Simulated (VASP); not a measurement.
# How thick must a slab of Co(0001) be?, part 5 of 8

Aim: follow surface energy, work function and relaxation of Co(0001) with the number of layers.

VASP 6.6.1; PBE, spin-polarised from a ferromagnetic start; plane waves and PAW (Co).

Still holding for the runs below: The magnetic state follows from one typed start and may not be the lowest.

So far. Step 10 (Surface relaxation, layers 7): The run ended after 7 ionic steps, 0.025 eV below its first step, once the forces on the free atoms met EDIFFG = -0.01. Step 11 (The vacuum level, layers 7): The vacuum level lies 4.93 eV above the Fermi level at the upper face; both faces agree, as the slab has next to no dipole.

### Step 12. Relaxing the slab, layers 8

System of this step: Co(0001). The cell holds 8 atoms: 8 Co. Cell: a = 2.488 Å, b = 2.488 Å, c = 29.086 Å, α = 90.0°, β = 90.0°, γ = 60.0°. It derives from Co. 8 layers of hcp Co, cut at this functional's lattice. Vacuum lies along c.

The input, INCAR:

```
SYSTEM = Co
PREC = Normal
ENCUT = 320
EDIFF = 1E-06
NELM = 120
ISMEAR = 1
SIGMA = 0.15
LREAL = .FALSE.
ALGO = Fast
GGA = PE
NBANDS = 58
ISPIN = 2
MAGMOM = 2 2 2 2 2 2 2 2
LASPH = .TRUE.
LMAXMIX = 4
LORBIT = 11
LWAVE = .FALSE.
LCHARG = .FALSE.
KPAR = 4
IBRION = 2
NSW = 50
ISIF = 2
EDIFFG = -0.01
POTIM = 0.4
MAXMIX = 40
```

The input, POSCAR:

```
Co
1.0
    2.4880051216      0.0000000000      0.0000000000
    1.2440025608      2.1546756401      0.0000000000
    0.0000000000      0.0000000000     29.0861885644
Co
8
Direct
    0.6666666700      0.6666666700      0.2578543400
    0.0000000000      0.0000000000      0.3270388200
    0.6666666700      0.6666666700      0.3962232900
    0.0000000000      0.0000000000      0.4654077600
    0.6666666700      0.6666666700      0.5345922400
    0.0000000000      0.0000000000      0.6037767100
    0.6666666700      0.6666666700      0.6729611800
    0.0000000000      0.0000000000      0.7421456600
```

The input, KPOINTS:

```
Automatic mesh
0
Gamma
15 15 1
0 0 0
```

Potentials, in the order of the species: Co (PBE family, release 64).

Command:

```bash
$ mpirun -np 4 vasp_std
```

The log of the run:

```text
[banner, memory and clock lines left out]
running    4 mpi-ranks, on    1 nodes
[...]
LDA part: xc-table for (Slater+PW92), standard interpolation
 POSCAR, INCAR and KPOINTS ok, starting setup
[...]
entering main loop
       N       E                     dE             d eps       ncg     rms          rms(c)
DAV:   1     0.464027309888E+03    0.46403E+03   -0.23845E+04  6344   0.105E+03
DAV:   2    -0.237662042044E+02   -0.48779E+03   -0.45075E+03  6268   0.271E+02
DAV:   3    -0.622899402971E+02   -0.38524E+02   -0.35243E+02  6684   0.104E+02
DAV:   4    -0.629868899921E+02   -0.69695E+00   -0.69530E+00  6928   0.160E+01
[...]
RMM:  38    -0.549266231846E+02   -0.20834E-04   -0.70462E-07  3867   0.507E-03    0.204E-03
RMM:  39    -0.549266359361E+02   -0.12752E-04   -0.61936E-07  3862   0.481E-03    0.210E-03
RMM:  40    -0.549266367304E+02   -0.79428E-06   -0.18666E-07  3736   0.275E-03
   1 F= -.54926637E+02 E0= -.54928528E+02  d E =-.549266E+02  mag=    13.0903
[... from here on, the cycles between the ionic steps are left out ...]
   2 F= -.54947523E+02 E0= -.54948883E+02  d E =-.208860E-01  mag=    13.0988
   3 F= -.54953696E+02 E0= -.54954559E+02  d E =-.270595E-01  mag=    13.1078
   4 F= -.54953688E+02 E0= -.54954531E+02  d E =-.270512E-01  mag=    13.1082
   5 F= -.54953954E+02 E0= -.54954770E+02  d E =-.266290E-03  mag=    13.1069
   6 F= -.54954170E+02 E0= -.54954927E+02  d E =-.481649E-03  mag=    13.1043
   7 F= -.54954212E+02 E0= -.54954999E+02  d E =-.422373E-04  mag=    13.1033
 trial-energy change:   -0.000042  1 .order   -0.000043   -0.000068   -0.000017
 step:   2.2453(harm=  2.2453)  dis= 0.00196  next Energy=   -54.954216 (dE=-0.459E-04)
 reached required accuracy - stopping structural energy minimisation
```

The job ended after 2.7 min (4 MPI ranks of Intel Xeon Platinum 8488C (Sapphire Rapids), shared host; peak memory 1.1 GiB; 11 min of CPU time).

From OUTCAR (step 12):

```text
  Total       -1.0726898     -1.0726898     -0.2582678      0.0000000      0.0000000      0.0000000
  in kB      -11.0221105    -11.0221105     -2.6537553      0.0000000      0.0000000      0.0000000
  external PRESSURE =      -8.2326588 kB  Pullay stress =       0.0000000 kB

 POSITION                                       TOTAL-FORCE (eV/Angst)
 -----------------------------------------------------------------------------------
      2.48801      1.43645      7.53024         0.000000     -0.000000      0.005825
      0.00000      0.00000      9.48152        -0.000000      0.000000      0.006263
      2.48801      1.43645     11.53311        -0.000000     -0.000000      0.007059
      0.00000      0.00000     13.52744        -0.000000     -0.000000      0.003557
      2.48801      1.43645     15.55875         0.000000     -0.000000     -0.003557
      2.48801      0.00000     17.55308         0.000000     -0.000000     -0.007059
      2.48801      1.43645     19.60467         0.000000      0.000000     -0.006263
      1.24400      2.15468     21.55595        -0.000000      0.000000     -0.005825
 -----------------------------------------------------------------------------------
    total drift:                                0.000001      0.000001     -0.000002

  FREE ENERGIE OF THE ION-ELECTRON SYSTEM (eV)
  ---------------------------------------------------
  free  energy   TOTEN  =       -54.9542118189 eV

  energy  without entropy=      -54.9565747790  energy(sigma->0) =      -54.95499947

 magnetization (x)
# of ion       s       p       d       tot
------------------------------------------
    1       -0.011  -0.042   1.779   1.726
    2       -0.015  -0.055   1.729   1.659
    3       -0.015  -0.055   1.691   1.621
    4       -0.015  -0.056   1.695   1.624
    5       -0.015  -0.056   1.695   1.624
    6       -0.015  -0.055   1.691   1.621
    7       -0.015  -0.055   1.729   1.659
    8       -0.011  -0.042   1.779   1.726
--------------------------------------------------
tot         -0.114  -0.417  13.791  13.260

[... 1 part as in an earlier step ...]

[... 3 further parts left out ...]
[key lines of the parts left out:]
E-fermi :   3.6183
```

Spin moment in the PAW sphere by atom:

| atom | spin moment in the PAW sphere (μB) |
| --- | --- |
| Co1 | 1.73 |
| Co2 | 1.66 |
| Co3 | 1.62 |
| Co4 | 1.62 |
| Co5 | 1.62 |
| Co6 | 1.62 |
| Co7 | 1.66 |
| Co8 | 1.73 |

The run ended after 7 ionic steps, 0.028 eV below its first step, once the forces on the free atoms met EDIFFG = -0.01.

### Step 13. The vacuum level, layers 8

Changes to INCAR since step 12:

```diff
@@ -19,7 +19,6 @@
 KPAR = 4
-IBRION = 2
-NSW = 50
-ISIF = 2
-EDIFFG = -0.01
-POTIM = 0.4
-MAXMIX = 40
+IDIPOL = 3
+LDIPOL = .TRUE.
+DIPOL = 0.5 0.5 0.5
+LVHAR = .TRUE.
+LVACPOTAV = .TRUE.
```

The input, POSCAR:

```
Co
1.0
    2.4880051216      0.0000000000      0.0000000000
    1.2440025608      2.1546756401      0.0000000000
    0.0000000000      0.0000000000     29.0861885644
Co
8
Direct
    0.6666666700      0.6666666700      0.2588938686
    0.0000000000      0.0000000000      0.3259801364
    0.6666666700      0.6666666700      0.3965148670
    0.0000000000      0.0000000000      0.4650811111
    0.6666666700      0.6666666700      0.5349188889
    0.0000000000      0.0000000000      0.6034851330
    0.6666666700      0.6666666700      0.6740198636
    0.0000000000      0.0000000000      0.7411061314
```

KPOINTS is that of step 12.

Command:

```bash
$ mpirun -np 4 vasp_std
```

The log of the run:

```text
[... set-up lines as in an earlier step ...]
 entering main loop
       N       E                     dE             d eps       ncg     rms          rms(c)
DAV:   1     0.464751116231E+03    0.46475E+03   -0.23861E+04  6344   0.105E+03
DAV:   2    -0.236475735859E+02   -0.48840E+03   -0.45100E+03  6274   0.271E+02
DAV:   3    -0.622098726241E+02   -0.38562E+02   -0.35338E+02  6748   0.104E+02
DAV:   4    -0.629166500542E+02   -0.70678E+00   -0.70504E+00  6936   0.161E+01
[...]
RMM:  41    -0.549542100657E+02   -0.12250E-04   -0.47457E-07  4762   0.391E-03    0.290E-03
RMM:  42    -0.549542138909E+02   -0.38252E-05   -0.27868E-07  4707   0.321E-03    0.321E-03
RMM:  43    -0.549542145081E+02   -0.61711E-06   -0.97605E-08  4530   0.201E-03
 [... a notice as in an earlier step ...]

   1 F= -.54954215E+02 E0= -.54955002E+02  d E =0.236299E-02  mag=    13.1035
```

It took 78 s on 4 MPI ranks; peak memory 1.1 GiB.

OUTCAR, selected parts (step 13):

```text
  Total       -1.0757986     -1.0757986     -0.2613253      0.0000000     -0.0000000     -0.0000000
  in kB      -11.0540538    -11.0540538     -2.6851711      0.0000000     -0.0000000     -0.0000000
  external PRESSURE =      -8.2644263 kB  Pullay stress =       0.0000000 kB

 POSITION                                       TOTAL-FORCE (eV/Angst)
 -----------------------------------------------------------------------------------
      2.48801      1.43645      7.53024        -0.000000      0.000000      0.005402
      0.00000      0.00000      9.48152         0.000000      0.000000      0.006575
      2.48801      1.43645     11.53311         0.000000     -0.000000      0.007218
      0.00000      0.00000     13.52744         0.000000      0.000000      0.003939
      2.48801      1.43645     15.55875        -0.000000     -0.000000     -0.003939
      0.00000      0.00000     17.55308         0.000000      0.000000     -0.007218
      2.48801      1.43645     19.60467        -0.000000      0.000000     -0.006575
      0.00000      0.00000     21.55595        -0.000000     -0.000000     -0.005402
 -----------------------------------------------------------------------------------
    total drift:                                0.000001      0.000001     -0.000002

  FREE ENERGIE OF THE ION-ELECTRON SYSTEM (eV)
  ---------------------------------------------------
  free  energy   TOTEN  =       -54.9542145081 eV

  energy  without entropy=      -54.9565774931  energy(sigma->0) =      -54.95500217

 magnetization (x)
# of ion       s       p       d       tot
------------------------------------------
    1       -0.011  -0.042   1.779   1.726
    2       -0.015  -0.055   1.730   1.659
    3       -0.015  -0.055   1.691   1.621
    4       -0.015  -0.056   1.695   1.624
    5       -0.015  -0.056   1.695   1.624
    6       -0.015  -0.055   1.691   1.621
    7       -0.015  -0.055   1.730   1.659
    8       -0.011  -0.042   1.779   1.726
--------------------------------------------------
tot         -0.114  -0.417  13.791  13.260

[... 2 parts as in an earlier step ...]

[... 1 further part left out ...]
[key lines of the parts left out:]
E-fermi :   3.6184
```

The vacuum level lies 4.92 eV above the Fermi level at the upper face; both faces agree, as the slab has next to no dipole.

The program found no field-free point at its default tolerance, and its printed vacuum level lies off the flat part of the planar average, by -0.02 eV at the upper face; the levels here are read from the flat part.

### Step 14. Relaxing the slab, layers 9

System of this step: Co(0001). The cell holds 9 atoms: 9 Co. Its edges and angles: a = 2.488 Å, b = 2.488 Å, c = 31.099 Å, α = 90.0°, β = 90.0°, γ = 60.0°. It derives from Co. 9 layers of hcp Co, cut at this functional's lattice. Vacuum lies along c.

The input, INCAR:

```
SYSTEM = Co
PREC = Normal
ENCUT = 320
EDIFF = 1E-06
NELM = 120
ISMEAR = 1
SIGMA = 0.15
LREAL = .FALSE.
ALGO = Fast
GGA = PE
NBANDS = 65
ISPIN = 2
MAGMOM = 2 2 2 2 2 2 2 2 2
LASPH = .TRUE.
LMAXMIX = 4
LORBIT = 11
LWAVE = .FALSE.
LCHARG = .FALSE.
KPAR = 4
IBRION = 2
NSW = 50
ISIF = 2
EDIFFG = -0.01
POTIM = 0.4
MAXMIX = 40
```

The input, POSCAR:

```
Co
1.0
    2.4880051216      0.0000000000      0.0000000000
    1.2440025608      2.1546756401      0.0000000000
    0.0000000000      0.0000000000     31.0985012164
Co
9
Direct
    0.0000000000      0.0000000000      0.2411691800
    0.6666666700      0.6666666700      0.3058768800
    0.0000000000      0.0000000000      0.3705845900
    0.6666666700      0.6666666700      0.4352922900
    0.0000000000      0.0000000000      0.5000000000
    0.6666666700      0.6666666700      0.5647077100
    0.0000000000      0.0000000000      0.6294154100
    0.6666666700      0.6666666700      0.6941231200
    0.0000000000      0.0000000000      0.7588308200
```

KPOINTS is that of step 13.

Command:

```bash
$ mpirun -np 4 vasp_std
```

The log of the run:

```text
[banner, memory and clock lines left out]
running    4 mpi-ranks, on    1 nodes
[...]
LDA part: xc-table for (Slater+PW92), standard interpolation
 POSCAR, INCAR and KPOINTS ok, starting setup
[...]
entering main loop
       N       E                     dE             d eps       ncg     rms          rms(c)
DAV:   1     0.529129686366E+03    0.52913E+03   -0.26273E+04  7076   0.106E+03
DAV:   2    -0.243526496380E+02   -0.55348E+03   -0.51147E+03  7022   0.275E+02
DAV:   3    -0.701704068013E+02   -0.45818E+02   -0.41452E+02  7534   0.107E+02
DAV:   4    -0.710624225219E+02   -0.89202E+00   -0.88949E+00  7735   0.173E+01
[...]
RMM:  39    -0.619769736590E+02   -0.22470E-04   -0.98841E-07  4444   0.450E-03    0.146E-02
RMM:  40    -0.619769767412E+02   -0.30822E-05   -0.34925E-07  4194   0.278E-03    0.746E-03
RMM:  41    -0.619769774488E+02   -0.70767E-06   -0.16173E-07  4132   0.208E-03
   1 F= -.61976977E+02 E0= -.61978371E+02  d E =-.619770E+02  mag=    14.9247
[... from here on, the cycles between the ionic steps are left out ...]
   2 F= -.61997732E+02 E0= -.61999301E+02  d E =-.207546E-01  mag=    14.9280
   3 F= -.62003490E+02 E0= -.62005065E+02  d E =-.265124E-01  mag=    14.9301
   4 F= -.62003485E+02 E0= -.62005056E+02  d E =-.265071E-01  mag=    14.9302
   5 F= -.62003794E+02 E0= -.62005346E+02  d E =-.309690E-03  mag=    14.9288
   6 F= -.62003905E+02 E0= -.62005436E+02  d E =-.420811E-03  mag=    14.9271
   7 F= -.62003988E+02 E0= -.62005496E+02  d E =-.825833E-04  mag=    14.9268
   8 F= -.62004004E+02 E0= -.62005501E+02  d E =-.990231E-04  mag=    14.9266
[...]
reached required accuracy - stopping structural energy minimisation
```

The job ended after 3.8 min (4 MPI ranks; peak memory 1.2 GiB; 15 min of CPU time).

Parts of OUTCAR (step 14):

```text
  Total       -0.9100198     -0.9100198     -0.0173222      0.0000000      0.0000000      0.0000000
  in kB       -8.7455835     -8.7455835     -0.1664719      0.0000000      0.0000000      0.0000000
  external PRESSURE =      -5.8858796 kB  Pullay stress =       0.0000000 kB

 POSITION                                       TOTAL-FORCE (eV/Angst)
 -----------------------------------------------------------------------------------
      0.00000      0.00000      7.52709        -0.000000     -0.000000      0.003600
      2.48801      1.43645      9.47931         0.000000      0.000000     -0.002048
      2.48801      0.00000     11.53169         0.000000     -0.000000      0.002263
      2.48801      1.43645     13.53161         0.000000      0.000000     -0.005929
      0.00000      0.00000     15.54925         0.000000      0.000000     -0.000000
      2.48801      1.43645     17.56689         0.000000      0.000000      0.005929
      2.48801      0.00000     19.56681         0.000000      0.000000     -0.002263
      2.48801      1.43645     21.61919         0.000000      0.000000      0.002048
      0.00000      0.00000     23.57141        -0.000000     -0.000000     -0.003600
 -----------------------------------------------------------------------------------
    total drift:                                0.000001      0.000001      0.000001

  FREE ENERGIE OF THE ION-ELECTRON SYSTEM (eV)
  ---------------------------------------------------
  free  energy   TOTEN  =       -62.0040043566 eV

  energy  without entropy=      -62.0084948312  energy(sigma->0) =      -62.00550118

 magnetization (x)
# of ion       s       p       d       tot
------------------------------------------
    1       -0.008  -0.037   1.797   1.752
    2       -0.015  -0.054   1.749   1.680
    3       -0.014  -0.053   1.707   1.640
    4       -0.014  -0.054   1.717   1.649
    5       -0.015  -0.055   1.707   1.637
    6       -0.014  -0.054   1.717   1.649
    7       -0.014  -0.053   1.707   1.640
    8       -0.015  -0.054   1.749   1.680
    9       -0.008  -0.037   1.797   1.752
--------------------------------------------------
tot         -0.118  -0.451  15.649  15.080

[... 1 part as in an earlier step ...]

[... 3 further parts left out ...]
[key lines of the parts left out:]
E-fermi :   4.0306
```

Spin moment in the PAW sphere by atom:

| atom | spin moment in the PAW sphere (μB) |
| --- | --- |
| Co1 | 1.75 |
| Co2 | 1.68 |
| Co3 | 1.64 |
| Co4 | 1.65 |
| Co5 | 1.64 |
| Co6 | 1.65 |
| Co7 | 1.64 |
| Co8 | 1.68 |
| Co9 | 1.75 |

The run ended after 8 ionic steps, 0.027 eV below its first step, once the forces on the free atoms met EDIFFG = -0.01.

### Step 15. The vacuum level, layers 9

Changes to INCAR since step 14:

```diff
@@ -19,7 +19,6 @@
 KPAR = 4
-IBRION = 2
-NSW = 50
-ISIF = 2
-EDIFFG = -0.01
-POTIM = 0.4
-MAXMIX = 40
+IDIPOL = 3
+LDIPOL = .TRUE.
+DIPOL = 0.5 0.5 0.5
+LVHAR = .TRUE.
+LVACPOTAV = .TRUE.
```

The input, POSCAR:

```
Co
1.0
    2.4880051216      0.0000000000      0.0000000000
    1.2440025608      2.1546756401      0.0000000000
    0.0000000000      0.0000000000     31.0985012164
Co
9
Direct
    0.0000000000      0.0000000000      0.2420404080
    0.6666666700      0.6666666700      0.3048156074
    0.0000000000      0.0000000000      0.3708118587
    0.6666666700      0.6666666700      0.4351210665
    0.0000000000      0.0000000000      0.5000000000
    0.6666666700      0.6666666700      0.5648789335
    0.0000000000      0.0000000000      0.6291881413
    0.6666666700      0.6666666700      0.6951843926
    0.0000000000      0.0000000000      0.7579595920
```

KPOINTS is that of step 14.

Command:

```bash
$ mpirun -np 4 vasp_std
```

The log of the run:

```text
[... set-up lines as in an earlier step ...]
 entering main loop
       N       E                     dE             d eps       ncg     rms          rms(c)
DAV:   1     0.529961439250E+03    0.52996E+03   -0.26286E+04  7076   0.106E+03
DAV:   2    -0.239750005168E+02   -0.55394E+03   -0.51186E+03  7030   0.275E+02
DAV:   3    -0.700805698849E+02   -0.46106E+02   -0.41638E+02  7548   0.107E+02
DAV:   4    -0.709884982519E+02   -0.90793E+00   -0.90534E+00  7694   0.174E+01
[...]
RMM:  46    -0.620040001535E+02   -0.18465E-05   -0.20586E-07  5095   0.225E-03    0.321E-03
RMM:  47    -0.620040032755E+02   -0.31220E-05   -0.15644E-07  5149   0.173E-03    0.379E-03
RMM:  48    -0.620040039198E+02   -0.64431E-06   -0.64352E-08  4799   0.144E-03
 [... a notice as in an earlier step ...]

   1 F= -.62004004E+02 E0= -.62005500E+02  d E =0.448871E-02  mag=    14.9271
 [... a notice as in an earlier step ...]
```

Run time: 1.9 min. Hardware: 4 MPI ranks; peak memory 1.2 GiB; 7.5 min of CPU time.

Parts of OUTCAR (step 15):

```text
  Total       -0.9086255     -0.9086255     -0.0160269      0.0000000      0.0000000     -0.0000000
  in kB       -8.7321839     -8.7321839     -0.1540237      0.0000000      0.0000000     -0.0000000
  external PRESSURE =      -5.8727971 kB  Pullay stress =       0.0000000 kB

 POSITION                                       TOTAL-FORCE (eV/Angst)
 -----------------------------------------------------------------------------------
      0.00000      0.00000      7.52709         0.000000     -0.000000      0.003884
      2.48801      1.43645      9.47931        -0.000000      0.000000     -0.000488
      0.00000      0.00000     11.53169        -0.000000      0.000000      0.000760
      2.48801      1.43645     13.53161        -0.000000     -0.000000     -0.007901
      0.00000      0.00000     15.54925        -0.000000      0.000000      0.000000
      2.48801      1.43645     17.56689        -0.000000      0.000000      0.007901
      0.00000      0.00000     19.56681         0.000000      0.000000     -0.000760
      2.48801      1.43645     21.61919         0.000000      0.000000      0.000488
      0.00000      0.00000     23.57141         0.000000     -0.000000     -0.003884
 -----------------------------------------------------------------------------------
    total drift:                                0.000001      0.000001      0.000001

  FREE ENERGIE OF THE ION-ELECTRON SYSTEM (eV)
  ---------------------------------------------------
  free  energy   TOTEN  =       -62.0040039198 eV

  energy  without entropy=      -62.0084926299  energy(sigma->0) =      -62.00550016

[... 3 parts as in an earlier step ...]

[... 1 further part left out ...]
[key lines of the parts left out:]
E-fermi :   4.0317
```

The planar average of the electrostatic potential oscillates, so the rows of the table below give means over windows of 2 Å about each position, cut where the curve ends. Its maxima inside the range that stand out by 2 % of the span (Å: eV): 8.6: -1.49, 10.6: -0.602, 12.6: -0.929, 14.6: -0.757, 16.5: -0.757, 18.5: -0.929, 20.5: -0.602, 22.5: -1.49. Its minima: 7.6: -22.2, 9.4: -22.3, 11.6: -22.3, 13.6: -22.3, 15.5: -22.3, 17.5: -22.3, 19.5: -22.3, 21.7: -22.3, 23.5: -22.2.

Zero at the Fermi level. Planar average of the electrostatic potential against height; means over each step:

| height (Å) | planar average of the electrostatic potential (eV) |
| --- | --- |
| 1.00 | 4.95 |
| 3.00 | 4.95 |
| 5.00 | 4.75 |
| 7.00 | -8.45 |
| 9.00 | -10.8 |
| 11.00 | -10.1 |
| 13.00 | -10.4 |
| 15.00 | -10.3 |
| 17.00 | -10.3 |
| 19.00 | -10.4 |
| 21.00 | -10.1 |
| 23.00 | -10.8 |
| 25.00 | 1.70 |
| 27.00 | 4.93 |
| 29.00 | 4.95 |

The program warns that it found no field-free vacuum at its default tolerance, so these levels carry more doubt.

(Continued in part 6 of 8.)

[Lines on the potential files, build, host, timing and source positions are cut from VASP's logs without a mark.]

[Logs are printed without paths, hosts, clocks, repeated set-up lines and the standing remarks that a program may print on its own settings, such as how far it seeks lower states.]

[Hosts, paths, dates, database ids (printed as entryN), source tags and the programs' standing remarks are cut or masked in the printed files.]

[Runs that stopped without an error message from VASP are left out.]

[In band tables of VASP the shares of atoms and orbitals are scaled to a sum of 1 inside the atoms' spheres.]
